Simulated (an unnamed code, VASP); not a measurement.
## Two plane-wave programs on Zr

```
CELL_PARAMETERS angstrom
2.55514 0.00000 0.00000
-1.27757 2.21282 0.00000
0.00000 0.00000 4.62542
ATOMIC_POSITIONS crystal
Zr 0.33333 0.66667 0.25000
Zr 0.66667 0.33333 0.75000
```

Change from the starting cell: volume scaled by 0.6, PAW files.

Alike in both runs: task single point; functional LDA; k mesh 14 × 14 × 8; occupations fermi-dirac, width 0.1 eV; no spin polarisation.

|  | VASP | unnamed code |
| --- | --- | --- |
| version | VASP 6.6.1 | unnamed code |
| potentials or method | VASP PAW LDA potentials, release 64 (Zr_sv) | PAW with the unnamed code's default frozen-core files, scalar-relativistic |
| plane-wave cutoff (eV) | 520 | 420 |
| valence electrons in the cell | 24 | 24 |

|  | VASP | unnamed code | unnamed code less VASP |
| --- | --- | --- | --- |
| pressure (GPa) | 119.0 | 118.0 | -1.04 |
| largest component of the traceless stress (GPa) | 0.11 | 0.27 | +0.158 |

Caveats: the cell as given lies far from equilibrium; so large a pressure means that the cell lies far from this level's equilibrium, or that cutoff or potentials fall short (VASP).

Time and hardware:

- unnamed code: 4.7 s of wall time on 1 thread of an Arm Neoverse V1, started by `dft run input.yaml --threads 1 --pin off --max-ram 2048MiB --backend cpu --events-out ev --progress --plain --runs-dir out`.

Each run was timed once on a host shared with other jobs, which can slow it. A time includes anything else that the run computed. The unnamed code was a development build.
